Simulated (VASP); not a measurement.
Wanted: the native input for a VASP 6.6.1 run.

| Property | Result |
| --- | --- |
| Task | single point |
| Functional | PBE |
| Potentials or basis | VASP PAW PBE potentials, release 64 (Hg, S) |
| Cutoff | 520 eV |
| k mesh | 8 × 8 × 8 |
| Occupations | fermi-dirac, width 0.02 eV |
| Spin | no spin polarisation |
| Dipole correction | no |
| Further INCAR settings | ALGO = Normal; EDIFF = 1e-06; NBANDS = 16 |

The structure of HgS lies in POSCAR:

```
HgS
1.0
    3.4625786438      0.0000000000      0.0000000000
    0.0000000000      3.4625786438      0.0000000000
    0.0000000000      0.0000000000      3.4625786438
Hg S
1 1
Direct
    0.0000000000      0.0000000000      0.0000000000
    0.5000000000      0.5000000000      0.5000000000
```

The cell was built by a generator and needn't be a form met in nature.

One way to write it, as run:

INCAR

```
SYSTEM = HgS
ALGO = Normal ; EDIFF = 1E-6
ENCUT = 520 ; GGA = PE
ISIF = 2 ; ISMEAR = -1
LASPH = .True. ; LCHARG = .False.
LREAL = .False. ; LWAVE = .False.
NBANDS = 16 ; NELM = 60
PREC = Accurate ; SIGMA = 0.02
```

KPOINTS

```
k-points
0
Gamma
  8 8 8
  0 0 0
```

Potentials or basis: VASP PAW PBE potentials, release 64 (Hg, S).

Launch:

```console
$ cat potpaw_PBE.64/Hg/POTCAR potpaw_PBE.64/S/POTCAR > POTCAR
$ mpirun -np 1 vasp_std > vasp.out
```

Results of the run:

| Quantity | Value |
| --- | --- |
| Pressure | 0.3 GPa |
| Band gap on the k mesh | none (metal or under the smearing width) |

It took 20 s on 1 thread of Intel(R) Xeon(R) Platinum 8259CL CPU @ 2.50GHz (Skylake/Cascade Lake), with other jobs on the host, peak memory 0.17 GiB.
